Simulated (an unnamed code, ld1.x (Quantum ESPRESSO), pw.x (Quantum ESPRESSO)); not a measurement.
thallium: does the TM potential hold in the solid?

```
Element                 : thallium
Generator               : ld1.x (Quantum ESPRESSO) 7.5
Type                    : norm-conserving Troullier–Martins (Kleinman–Bylander form)
Functional              : PBE
Relativity              : scalar-relativistic
Frozen core             : [Xe] 4f14 5d10
Valence charge          : 3
Reference configuration : 6s2 6p1
Partial waves           : 6p (bound): rc 2.10 bohr; 6s (bound): rc 2.20 bohr
Local potential         : the s channel
Core correction         : a·sin(br)/r model core inside 1.35 bohr
```

Atomic tests: cutoffs needed: 21 Ry and 35 Ry (the cutoffs (Ry, on a coarse ladder) from which the occupation-weighted sum of valence levels, in a spherical-Bessel basis at the reference potential, stays within 10 and 1 mRy of its value at 400 Ry); ghost test: no extra level below or beside the all-electron valence levels (p, s, d, f tested) (spherical-Bessel basis up to 400 Ry, 20 bohr box); largest excitation error: -398 meV (all-electron minus pseudo) for 6s1 6p0, out of 7 test configurations.

Crystal test: diamond Tl in pw.x 7.5, no spin, 8³ k-points, Fermi–Dirac smearing 0.01 Ry, cutoffs 50/200 Ry. The reference is all-electron LAPW (unnamed code) with the same functional, mesh and smearing; V0 and B0 come from Birch–Murnaghan fits to the pressures at five volumes. Errors are pseudo minus all-electron; Δ is the rms difference of the E(V) curves that follow from these fits, minima aligned, over ±6 % about the mean V0. Mesh and smearing are coarse, so the numbers serve the comparison and aren't converged zero-temperature values; the lattice is a test structure that the element need not adopt.

```csv
V (Å³/atom),P all-electron (GPa),P pseudo (GPa)
43.234,0.78,-4.18
44.371,0.35,-4.12
45.509,-0.01,-3.96
46.647,-0.32,-3.77
47.784,-0.59,-3.73
```

All-electron: a0 = 7.138 Å (V0 = 45.46 Å³/atom), B0 = 13.5 GPa.

Pseudopotential: mean pressure error (GPa): -3.99. The pressure does not cross zero within the volumes sampled, so no fit is given. This is a poor potential for the solid. The free energy does not fall steadily as the cutoff rises, most likely since the density grid, which shrinks with it, is too coarse for the model core; the lower cutoffs are not converged. The pseudo pressure rises with volume over the whole range, a mechanical instability.

Question: At the middle volume, how do free energy and pressure move when the wave cutoff is lowered (ecutrho kept at four times it)?

Answer:

```json
{"cutoff (Ry)": "22", "shift of F (meV/atom)": "-86.2", "shift of P (GPa)": "-0.82"}
{"cutoff (Ry)": "30", "shift of F (meV/atom)": "+4.6", "shift of P (GPa)": "-2.48"}
{"cutoff (Ry)": "40", "shift of F (meV/atom)": "+43.5", "shift of P (GPa)": "-0.54"}
```

The 8 pw.x runs together took about 88 s on one core of a shared server CPU.
